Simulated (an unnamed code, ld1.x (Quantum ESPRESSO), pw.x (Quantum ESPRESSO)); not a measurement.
# Equation-of-state test of one TM potential (Au (Z = 79))

gold (Au), norm-conserving Troullier–Martins (Kleinman–Bylander form), made with ld1.x (Quantum ESPRESSO) 7.5 (PBE, scalar-relativistic). Core [Xe] 4f14, reference 5d10 6s1 6p0. Waves: 6p (bound, empty): rc 3.15 bohr; 5d (bound): rc 1.85 bohr; 6s (bound): rc 2.55 bohr. Local part: the s channel. Core correction: Bessel-smoothed model core inside 1.85 bohr.

Crystal test: bcc Au in pw.x 7.5, no spin, 14³ k-points, Fermi–Dirac smearing 0.01 Ry, cutoffs 85/340 Ry. The reference is all-electron LAPW (unnamed code) with the same functional, mesh and smearing; V0 and B0 come from Birch–Murnaghan fits to the pressures at five volumes. Errors are pseudo minus all-electron; Δ is the rms difference of the E(V) curves that follow from these fits, minima aligned, over ±6 % about the mean V0. Mesh and smearing are coarse, so the numbers serve the comparison and aren't converged zero-temperature values; the lattice is a test structure that the element need not adopt.

```
V (Å³/atom)  P all-electron (GPa)  P pseudo (GPa)
     17.106                  8.24           12.48
     17.556                  3.80            7.59
     18.006                  0.07            3.45
     18.456                 -3.07           -0.03
     18.906                 -5.69           -2.95
```

All-electron: a0 = 3.303 Å (V0 = 18.01 Å³/atom), B0 = 136.2 GPa.

Pseudopotential: mean pressure error (GPa): +3.44; a0 (Å): 3.329; a0 error (%): +0.80; B0 error (%): -3.9; Δ (meV/atom): 12.9. The largest radius (3.15 bohr) exceeds half the bond length (2.70 bohr), so the spheres overlap, which is one possible source of error among others. This is a poor potential for the solid.

Task: At the middle volume, how do free energy and pressure move when the wave cutoff is lowered (ecutrho kept at four times it)?

Result:

```csv
cutoff (Ry),shift of F (meV/atom),shift of P (GPa)
38,+565.4,-34.89
51,+15.7,-0.48
68,+8.3,-0.16
```

The run at the middle volume (104 k-points, 7 iterations) took about 16 s on one core of a shared host (Neoverse-V1, 32 threads, 247 GiB, load 25).
